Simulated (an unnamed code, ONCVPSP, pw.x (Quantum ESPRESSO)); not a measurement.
**caesium (Cs): does the ONCV potential hold in the solid?**

- Element: Cs
- Generator: ONCVPSP 4.0.1
- Type: optimised norm-conserving Vanderbilt (ONCV)
- Functional: PBE
- Relativity: scalar-relativistic
- Frozen core: [Xe]
- Valence charge: 1
- Reference configuration: 6s1
- Partial waves: 6s: rc 4.00 bohr, ncon 4, nbas 8, qcut 1.3 1/bohr, 2 projectors, debl 1 Ha; p scattering state at 0.11 Ha: rc 4.20 bohr, ncon 4, nbas 7, qcut 2.1 1/bohr, 2 projectors, debl 1.3 Ha; d scattering state at 0.39 Ha: rc 4.10 bohr, ncon 3, nbas 7, qcut 2.5 1/bohr, 2 projectors, debl 3.7 Ha
- Local potential: polynomial inside 2.80 bohr (lpopt 5, dvloc0 0 Ha)
- Core correction: Teter function, fcfact 2.75, rcfact 1.35

In the d channel the program set the typed energies aside and used 0.050, 3.750 Ha.

Atomic tests: cutoffs needed: 0.9 Ha and 3.0 Ha (the cutoffs (Ha) at which the residual kinetic energy of the hardest occupied pseudo-wave falls to 1 and 0.1 mHa per electron) The cutoffs count occupied waves only; projector 2 of the d channel, the hardest unoccupied one, needs 15 Ha at the loose tolerance.; ghost test: ghosts flagged at negative energy: d at -13.2 eV (a further GHOST(-) flag falls on a real empty level of the atom); GHOST(+) flagged for s at 4.6 eV, p at 31.6 eV; a true bound ghost makes a file unfit for plane-wave use; configuration tests: 1 of 2 tests not solved or not reliable.

Crystal test: fcc Cs in pw.x 7.5, no spin, 8³ k-points, Fermi–Dirac smearing 0.01 Ry, cutoffs 50/200 Ry. The reference is all-electron LAPW (unnamed code) with the same functional, mesh and smearing; V0 and B0 come from Birch–Murnaghan fits to the pressures at five volumes. Errors are pseudo minus all-electron; Δ is the rms difference of the E(V) curves that follow from these fits, minima aligned, over ±6 % about the mean V0. Mesh and smearing are coarse, so the numbers serve the comparison and aren't converged zero-temperature values; the lattice is a test structure that the element need not adopt.

| V (Å³/atom) | P all-electron (GPa) | P pseudo (GPa) |
| --- | --- | --- |
| 111.667 | 0.11 | -1.68 |
| 114.605 | 0.05 | -1.47 |
| 117.544 | -0.00 | -1.27 |
| 120.483 | -0.04 | -1.08 |
| 123.421 | -0.08 | -0.96 |

All-electron: a0 = 7.776 Å (V0 = 117.54 Å³/atom), B0 = 1.9 GPa.

Pseudopotential: mean pressure error (GPa): -1.30. The pressure does not cross zero within the volumes sampled, so no fit is given. This is a poor potential for the solid. The generator flags a localised state at positive energy (s at 5 eV, p at 32 eV). The pseudo pressure rises with volume over the whole range, a mechanical instability. Note: ghosts flagged at negative energy: d at -13.2 eV (a further GHOST(-) flag falls on a real empty level of the atom); GHOST(+) flagged for s at 4.6 eV, p at 31.6 eV. A true bound ghost makes a file unfit for plane-wave use. Atomic configuration tests: 1 of 2 tests not solved or not reliable.

**Question.** At the middle volume, how do free energy and pressure move when the wave cutoff is lowered (ecutrho kept at four times it)?

**Answer.**

```json
{"cutoff (Ry)": "22", "shift of F (meV/atom)": "+1049.8", "shift of P (GPa)": "-4.17"}
{"cutoff (Ry)": "30", "shift of F (meV/atom)": "+37.4", "shift of P (GPa)": "+0.13"}
{"cutoff (Ry)": "40", "shift of F (meV/atom)": "+10.0", "shift of P (GPa)": "-0.02"}
```

The run at the middle volume (29 k-points, 9 iterations) took about 11 s on one core of a shared host (Intel(R) Xeon(R) 6975P-C, 192 threads, 1512 GiB, load 64).
